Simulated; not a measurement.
## Pa₂Si (antifluorite structure)

Method: PBEsol, scalar-relativistic; collinear spin; PAW, 420 eV, Γ-centred 8×8×8 mesh, 0.05 eV Gaussian smearing. The datasets are the program's generated set soft_2.

```
Pa Si
1.0
     0.00000    3.27689    3.27689
     3.27689    0.00000    3.27689
     3.27689    3.27689    0.00000
Pa Si
2 1
Direct
  0.25000 0.25000 0.25000
  0.75000 0.75000 0.75000
  0.00000 0.00000 0.00000
```

The start was a prototype's sites filled with these elements, not a measured cell.

Magnetic state: non-magnetic, site spin moments none.

The cell is relaxed to zero pressure at this level.

The cell has space group Fm-3m (read at 0.01 Å). In it the stress is 0.00, 0.00, 0.00, 0.00, 0.00, 0.00 GPa and the largest force component 0.000 eV/Å. Each change below starts from this cell, without further relaxation. Stress is in GPa, positive in compression, in the order xx, yy, zz, yz, xz, xy; energies are counted from the cell above and are free energies with the smearing's entropy, which match forces and stress in a metal.

**Question.** One atom was moved along a Cartesian axis, and these forces appeared. Which atom, and about how far?
```tsv
atom	Fx (eV/Å)	Fy	Fz
Pa1	0.000	0.000	-0.350
Pa2	0.000	0.000	0.095
Si3	0.000	0.000	0.254
```

**Answer.** Atom 1 (Pa) is moved by 0.05 Å along z; the energy changes by 8.6 meV per cell.

**Question.** What stress follows from an engineering strain of 3 % in xy, atoms carried along?

**Answer.** 0.05, 0.05, 0.10, 0.00, 0.00, -1.29 GPa; the energy changes by 8.4 meV per cell.
```
atom  Fx (eV/Å)     Fy      Fz
 Pa1      0.000  0.000  -0.275
 Pa2      0.000  0.000   0.275
 Si3      0.000  0.000   0.000
```
The change of the stress over the strain gives a clamped-atom stiffness of about 43 GPa for this component.
In a harmonic crystal the energy would rise by V(½Cε² − σ₀ε), with σ₀ the stress of the unstrained cell, = 8.5 meV, which matches.

No spin–orbit coupling, a notable omission for heavy elements. The starting moments died out; a magnetic state reached from other starts isn't excluded.

Cost: 3 timed runs behind this (inputs of 3 atoms) needed 13 to 18 s of wall time each, on 4 threads (processor not recorded). Launch command: `dft run input.yaml --threads 4 --pin off --max-ram 4096MiB --backend cpu --events-out ev --progress --plain --runs-dir out`. The program was a development build.
